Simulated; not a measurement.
**EuO (Pm-3m): energy and pressure against volume**

The task here is to estimate one member of a computed series from the others.

Computed with an electronic-structure code (DFT PBE+U (U_eff = 6 eV on Eu 4f), scalar-relativistic, plane waves, PAW, unless a step's input says otherwise).

## The starting structure

Symmetry: Pm-3m, No. 221, cubic system. The conventional cell has a = 3.147 Å, b = 3.147 Å, c = 3.147 Å, α = 90.00°, β = 90.00°, γ = 90.00°. Eu (site symmetry m-3m) is surrounded by 8 O at 2.73 Å. O (site symmetry m-3m) is surrounded by 8 Eu at 2.73 Å.

As a file:

```cif
data_structure
_symmetry_space_group_name_H-M 'P 1'
_symmetry_Int_Tables_number 1
_cell_length_a 3.1466
_cell_length_b 3.1466
_cell_length_c 3.1466
_cell_angle_alpha 90.000
_cell_angle_beta 90.000
_cell_angle_gamma 90.000
_cell_volume 31.16
loop_
_atom_site_label
_atom_site_type_symbol
_atom_site_fract_x
_atom_site_fract_y
_atom_site_fract_z
_atom_site_occupancy
Eu1 Eu 0.00000 0.00000 0.00000 1
O1 O 0.50000 0.50000 0.50000 1
```

An earlier run at PBE+U (U_eff = 6 eV on Eu 4f) left this cell at 15.578 Å³/atom and 0.00 GPa (10×10×10 mesh).

The first run:

The input, input.yaml:

```yaml
crystal:
  lattice:
    - [3.104089001, 0.0, 0.0]
    - [0.0, 3.104089001, 0.0]
    - [0.0, 0.0, 3.104089001]
  atoms:
    - { symbol: Eu, position: [0.0, 0.0, 0.0], spin: 7.52 }
    - { symbol: O, position: [0.5, 0.5, 0.5] }
basis:
  ecutwfc: 420
  ecutrho_ratio: 4
kpoints:
  mp_grid: { grid: [10, 10, 10] }
hamiltonian:
  xc: pbe
  hubbard:
    sites:
      - { species: Eu, l: f, u_eff: 6.0, starting_ns: start.occupation_matrices }
    ns_hold: { iters: 6 }
scf:
  occupations: { method: gaussian, width: 0.05 }
  lower_state_search: "off"
output:
  forces: true
  stress: true
  eigenvalues: true
  populations: true
  hubbard: { sites: [{ species: Eu, l: f }] }
magnetization:
  spin_polarized: true
```

The open shells start from the occupation matrices of the run at the neighbouring geometry (file start.occupation_matrices).

Run with:

```console
dft run input.yaml --threads 2 --pin off --max-ram 5120MiB --backend cpu --events-out ev --progress --plain --runs-dir out
```

Steps of the session up to this table: Volume × 0.96; Volume × 1.04; Volume × 0.92; Volume × 0.88; Volume × 0.84; Volume × 0.8; Volume × 0.76; Volume × 0.72.

One of the session's tables, all rows but one given; the rest of the session is left out.

```
volume (Å³/atom)  energy above the lowest (meV/atom)  pressure (GPa)  gap on the mesh (eV)  largest moment (μB)
          11.216                               643.3            64.1                  0.00                 6.70
          11.839                               428.2            47.3                  0.00                 6.73
          12.462                               270.8            34.2                  0.00                 6.75
          13.085                               158.6            23.9                  0.00                 6.78
          13.708                                   ?               ?                     ?                    ?
          14.331                                33.5             9.3                  0.27                 6.81
          14.955                                 7.8             4.1                  0.45                 6.83
          15.578                                 0.0             0.0                  0.62                 6.84
          16.201                                 6.7            -3.3                  0.76                 6.85
```

Q: Estimate the row for volume (Å³/atom) = 13.708 from the others.

Worked estimate for «energy above the lowest (meV/atom)». A straight line through the neighbours (13.085, 158.6) and (14.331, 33.5) gives 158.6 + (33.5 − 158.6) × (13.708 − 13.085) / (14.331 − 13.085) = 96.1; a parabola fitted to 4 rows on both sides gives 81.6.

**Answer.** energy above the lowest (meV/atom): 81.9; pressure (GPa): 15.8; gap on the mesh (eV): 0.06; largest moment (μB): 6.79. In «energy above the lowest (meV/atom)» the line misses by +14.2 and the parabola by -0.3.

To keep in mind: Other structures may be lower in enthalpy at these pressures. Warnings in the runs' records: filled band counts differ across k points.

Cost: 9 of the runs behind this (PBE+U single point; inputs of 2 atoms) needed 2.2 to 4.4 s of wall time each (median 2.9 s), on 2 threads of Intel Xeon 6975P-C (Granite Rapids). The hosts were shared, and the program was a development build.
